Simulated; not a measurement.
All numbers below come from an electronic-structure code, DFT PBE, scalar-relativistic, plane waves, PAW. All cells share a 420 eV cutoff and Γ-centred k meshes spaced about 0.3 Å⁻¹ or finer (0.25 for metals, 2π included). No spin polarisation.

These are static total energies at zero pressure.

Compare these two cells of Sn₅H, each relaxed at this level.

1.

```
Sn H
1.0
     2.72463    1.57306    5.61610
    -2.72463    1.57306    5.61610
     0.00000   -3.14613    5.61610
Sn H
5 1
Cartesian
  0.0000 0.0000 0.0000
  0.0000 0.0000 13.7617
  0.0000 0.0000 3.0866
  0.0000 0.0000 10.4078
  0.0000 0.0000 6.4405
  0.0000 0.0000 8.4241
```

2.

```
Sn H
1.0
     1.69204    0.97690   14.41673
    -1.69204    0.97690   14.41673
     0.00000   -1.95380   14.41673
Sn H
5 1
Direct
  0.00000 0.00000 0.00000
  0.60061 0.60061 0.60061
  0.20256 0.20256 0.20256
  0.79744 0.79744 0.79744
  0.39940 0.39940 0.39940
  0.50000 0.50000 0.50000
```

Question: Which would you expect to be lower, and how large is the difference?

Answer: Cell 1 is lower, by 33 meV/atom. Cell 1 has space group R-3m (No. 166), 24.1 Å³/atom and no gap on its mesh; cell 2 has space group R-3m (No. 166), 23.8 Å³/atom and no gap. Counting Sn atoms around H (those within 1.25 times the shortest such distance or 1.15 times the sum of covalent radii, 1.27 where that leaves under three; the shortest distance is added where it exceeds 1.18 times the sum of covalent radii), cell 1 has H 2 and cell 2 has H 6 from 2.5 Å. Even the lower one lies +0.19 eV/atom against the reference forms of the elements (uncorrected), so neither is stable at this level. In cell 1, around Sn on a site of symmetry -3m lie 8 Sn at 3.09–3.25 Å; around Sn on a site of symmetry 3m lie 5 Sn at 3.09–3.35 Å, 3 H at 3.16 Å and 3 Sn at 3.58 Å; around H lie 2 Sn at 1.98 Å and 6 Sn at 3.16 Å; 1 more site not described. In cell 2, Sn on a site of symmetry -3m has 12 Sn at 3.38–3.46 Å; Sn on a site of symmetry 3m is surrounded by 12 Sn at 3.38–3.46 Å; H has 6 Sn at 2.50 Å; 1 more site not described. Both come from trial cells of a structure search, whose lowest cell (P-3m1, 33.4 Å³/atom) lies 119 meV/atom below the lower of the two.

With hydrogen, zero-point motion can shift such differences by 10 meV/atom or more. Cells relaxed within their symmetry can be saddle points. Some types were kept out of the candidates beforehand, so the set may lack a known form.

Run times: 3 of the runs behind this (PBE cell relaxation; inputs of 6 to 12 atoms) took 47 s to 9.7 min of wall time each, on one thread of Arm Neoverse V2. Launch command: `dft run input.yaml --threads 1 --pin off --max-ram 2560MiB --backend cpu --events-out ev --progress --plain --runs-dir out`. The hosts were shared with other jobs. The program was a development build.
